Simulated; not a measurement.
Computed with DFT PBE, scalar-relativistic, plane waves, PAW. Settings: cutoff 420 eV, Γ-centred meshes spaced at most about 0.3 Å⁻¹, and about 0.25 Å⁻¹ or finer for metals (2π included), Gaussian smearing. No spin polarisation.

Each guess is relaxed in cell and atoms at zero pressure, on a coarse mesh first where it starts far from rest and then on a converged one. The steps can't lower the symmetry of the start, but it can rise. Energies are static (0 K, no zero-point motion).

Two unrelaxed guesses for Li2ZrO2:

A.

```
Li Zr O
1.0
    -1.73844    1.73844    4.70442
     1.73844   -1.73844    4.70442
     1.73844    1.73844   -4.70442
Li Zr O
2 1 2
Direct
  0.75000 0.25000 0.50000
  0.25000 0.75000 0.50000
  0.00000 0.00000 0.00000
  0.61769 0.61769 0.00000
  0.38231 0.38231 0.00000
```

B.

```
Li Zr O
1.0
     3.25064    0.00000    0.00000
    -1.62532    2.81514    0.00000
     0.00000    0.00000    5.36071
Li Zr O
2 1 2
Direct
  0.66667 0.33333 0.36859
  0.33333 0.66667 0.63141
  0.00000 0.00000 0.00000
  0.33333 0.66667 0.24722
  0.66667 0.33333 0.75278
```

Question: Where do they end, and which end is lower?

Answer: B ends lower, by 281 meV/atom. A: I4/mmm at 11.4 Å³/atom → I4/mmm at 9.1 Å³/atom; B: P-3m1 at 9.8 Å³/atom → P-3m1 at 9.7 Å³/atom. Counting O atoms around Li and Zr (those within 1.25 times the shortest such distance or 1.15 times the sum of covalent radii, 1.27 where that leaves under three; a plus sign parts nearer from farther groups), the end of A has Li 4, Zr 8 and the end of B has Li 3+1, Zr 6. End of A. Conventional cell: a = 2.982 Å, c = 10.197 Å. Li is surrounded by 4 O at 1.95 Å, 4 Li at 2.11 Å and 4 Zr at 2.95 Å; Zr is surrounded by 8 O at 2.47 Å, 8 Li at 2.95 Å and 4 Zr at 2.98 Å; O is surrounded by 4 Li at 1.95 Å and 4 Zr at 2.47 Å. End of B. Conventional cell: a = 3.073 Å, c = 5.932 Å. Li is surrounded by 3 O at 1.88 Å, 1 O at 2.13 Å, 3 Li at 2.33 Å and 3 Zr at 2.84 Å; Zr is surrounded by 6 O at 2.38 Å, 6 Li at 2.84 Å and 6 Zr at 3.07 Å; around O lie 3 Li at 1.88 Å, 1 Li at 2.13 Å and 3 Zr at 2.38 Å.

Ends held by symmetry can be saddle points.
